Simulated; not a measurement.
# AlAs: frozen-core PAW against all-electron methods

```
CELL_PARAMETERS angstrom
4.04184 0.00000 0.00000
-2.02092 3.50034 0.00000
0.00000 0.00000 6.64323
ATOMIC_POSITIONS crystal
Al 0.33333 0.66667 0.00073
Al 0.66667 0.33333 0.50073
As 0.33333 0.66667 0.37527
As 0.66667 0.33333 0.87527
```

Atoms are numbered in the order listed.

The structure comes from a relaxation in the same program, started in the wurtzite type, and has space group P6_3mc. Whether it is a known phase or the ground state wasn't checked.

All numbers are computed: DFT, PBE, PAW with the program's default frozen-core files, scalar-relativistic; DFT, PBE, all-electron PAW with datasets made for the crystal, scalar-relativistic; DFT, PBE, all-electron LAPW, scalar-relativistic.

For PAW: a Γ-centred 12×12×6 k mesh, Fermi–Dirac smearing of 0.03 eV, cutoff 420 eV, no spin polarisation. The crystal-made all-electron datasets (AE datasets) take a cutoff of 160 eV at this cell. LAPW targets a basis error of 1 meV/atom. The runs share mesh, smearing and spin set-up. Plane-wave (PAW) pressures include the program's estimate of the Pulay term.

Stress and pressure are positive in compression.

Levels count from the top of the valence band.

| quantity | PAW | AE datasets | LAPW |
| --- | --- | --- | --- |
| pressure (GPa) | -0.01 | -0.02 | -0.02 |
| band gap (eV) | 1.696 | 1.694 | 1.694 |
| highest filled level at L (eV) | -1.634 | -1.636 | -1.636 |
| lowest empty level at L (eV) | 1.922 | 1.920 | 1.920 |
| highest filled level at A (eV) | -0.522 | -0.523 | -0.523 |
| lowest empty level at A (eV) | 2.440 | 2.437 | 2.437 |
| field gradient Vzz at Al1 (10²¹ V/m²) | 0.10 | 0.10 | – |
| field gradient Vzz at As3 (10²¹ V/m²) | 0.75 | 0.74 | – |

Timing: 3 timed runs behind this (inputs of 4 atoms) needed 29 s to 2.6 min of wall time each, on one thread of Arm Neoverse V2. Launch command: `dft run input.yaml --threads 1 --pin off --max-ram 3072MiB --backend cpu --events-out ev --progress --plain --runs-dir out`. The hosts were shared with other jobs. The program was a development build.
